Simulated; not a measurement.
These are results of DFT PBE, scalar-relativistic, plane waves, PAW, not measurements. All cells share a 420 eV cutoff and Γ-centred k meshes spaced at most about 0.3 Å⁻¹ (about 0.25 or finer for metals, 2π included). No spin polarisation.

Each guess is relaxed in cell and atoms at zero pressure, on a coarse mesh first where it starts far from rest and then on a converged one. The steps can't lower the symmetry of the start, but it can rise. Energies are static (0 K, no zero-point motion).

Two unrelaxed guesses for Sn₂Bi₂Te:

A.

```yaml
crystal:
  lattice:
    - [4.25630, 0.00000, 0.00000]
    - [-2.12815, 3.68607, 0.00000]
    - [0.00000, 0.00000, 9.65534]
  atoms:
    - { symbol: Sn, position: [0.00000, 0.00000, 0.11309] }
    - { symbol: Sn, position: [0.00000, 0.00000, 0.88691] }
    - { symbol: Bi, position: [0.33333, 0.66667, 0.00000] }
    - { symbol: Bi, position: [0.66667, 0.33333, 0.00000] }
    - { symbol: Te, position: [0.00000, 0.00000, 0.50000] }
```

B.

```yaml
crystal:
  lattice:
    - [-2.40300, 2.40300, 5.89141]
    - [2.40300, -2.40300, 5.89141]
    - [2.40300, 2.40300, -5.89141]
  atoms:
    - { symbol: Sn, position: [0.75000, 0.25000, 0.50000] }
    - { symbol: Sn, position: [0.25000, 0.75000, 0.50000] }
    - { symbol: Bi, position: [0.36780, 0.36780, 0.00000] }
    - { symbol: Bi, position: [0.63220, 0.63220, 0.00000] }
    - { symbol: Te, position: [0.00000, 0.00000, 0.00000] }
```

Question: Where do they end, and which end is lower?

Answer: B ends lower, by 214 meV/atom. A: P6/mmm at 30.3 Å³/atom → P6/mmm at 46.3 Å³/atom; B: I4/mmm at 27.2 Å³/atom → I4/mmm at 31.7 Å³/atom. Counting Bi or Sn atoms around Te (for each partner element, those within 1.25 times its shortest distance or 1.15 times the sum of covalent radii, where it is the nearest in units of that sum or under 1.3; the shortest distance is added where it exceeds 1.18 times the sum of covalent radii), the end of A has Te 2 and the end of B has Te 8 from 3.5 Å. End of A. Conventional cell: a = 5.484 Å, c = 8.889 Å. Sn is surrounded by 1 Te at 2.79 Å, 1 Sn at 3.31 Å and 6 Bi at 3.57 Å; around Bi lie 3 Bi at 3.17 Å and 6 Sn at 3.57 Å; Te is surrounded by 2 Sn at 2.79 Å. End of B. Conventional cell: a = 4.402 Å, c = 16.353 Å. Sn is surrounded by 4 Sn at 3.11 Å and 4 Bi at 3.29 Å; around Bi lie 4 Sn at 3.29 Å, 1 Bi at 3.30 Å and 4 Te at 3.52 Å; Te is surrounded by 8 Bi at 3.52 Å.

Ends held by symmetry can be saddle points. Neither end is the lowest form computed: that has space group P-3m1 (No. 164) and lies 77 meV/atom below the better end. Even the lowest of the cells shown lies +0.08 eV/atom against the elements. These runs have no spin–orbit coupling, which can matter for Bi and Te. Some candidate types were left out of the draw beforehand, so a known form may be missing.
